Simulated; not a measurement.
Start of a relaxation of Mg₂GeN₂:

```cif
data_structure
_symmetry_space_group_name_H-M 'Immm'
_symmetry_Int_Tables_number 71
_cell_length_a 3.2200
_cell_length_b 4.1300
_cell_length_c 10.6000
_cell_angle_alpha 90.000
_cell_angle_beta 90.000
_cell_angle_gamma 90.000
_cell_volume 140.97
loop_
_atom_site_label
_atom_site_type_symbol
_atom_site_symmetry_multiplicity
_atom_site_Wyckoff_symbol
_atom_site_fract_x
_atom_site_fract_y
_atom_site_fract_z
_atom_site_occupancy
Mg1 Mg 4 i 0.00000 0.00000 0.71400 1
Ge1 Ge 2 a 0.00000 0.00000 0.00000 1
N1 N 4 j 0.00000 0.50000 0.64300 1
```

These are results of an electronic-structure code, DFT PBE, scalar-relativistic, plane waves, PAW, not measurements. Cutoff 420 eV, Gaussian smearing, Γ-centred meshes. Cell and atoms relax first on a coarse mesh, the cell is then made exact in the group found at 0.06 to 0.08 Å, and last on a converged mesh; the steps can't lower the symmetry of their start. No spin polarisation.

A guess keeps its type if space group and coordination stay and the shape of the cell changes little (axis ratios within about 15 %, angles within 6°); the volume may change.

Q: Will the relaxed cell still be of the starting type?

A: It keeps its type. The symmetry stays Immm (No. 71). The volume per atom shrinks by 15.6 %, from 14.1 to 11.9 Å³. The shortest distance goes from 2.20 Å (Mg–N) to 2.06 Å (Ge–N). Counting neighbours within 15 % of an atom's shortest distance, the start has Ge 4, Mg 4, N 6 and the end Ge 4, Mg 4, N 6.

The last run used a 14×14×14 mesh for its 5-atom cell and Gaussian smearing of 0.01 eV. A structure relaxed within its symmetry needn't be a true minimum. Another cell of the same search, in R3m, lies 0.30 eV/atom lower, so this cell isn't the stable form at this level.

Time and hardware: 3 of the runs behind this (PBE cell relaxation; inputs of 5 atoms) took 37 s to 3.6 min of wall time each, on one thread of Arm Neoverse V2. Launch command: `dft run input.yaml --threads 1 --pin off --max-ram 2560MiB --backend cpu --events-out ev --progress --plain --runs-dir out`. The hosts were shared with other jobs. The program was a development build.
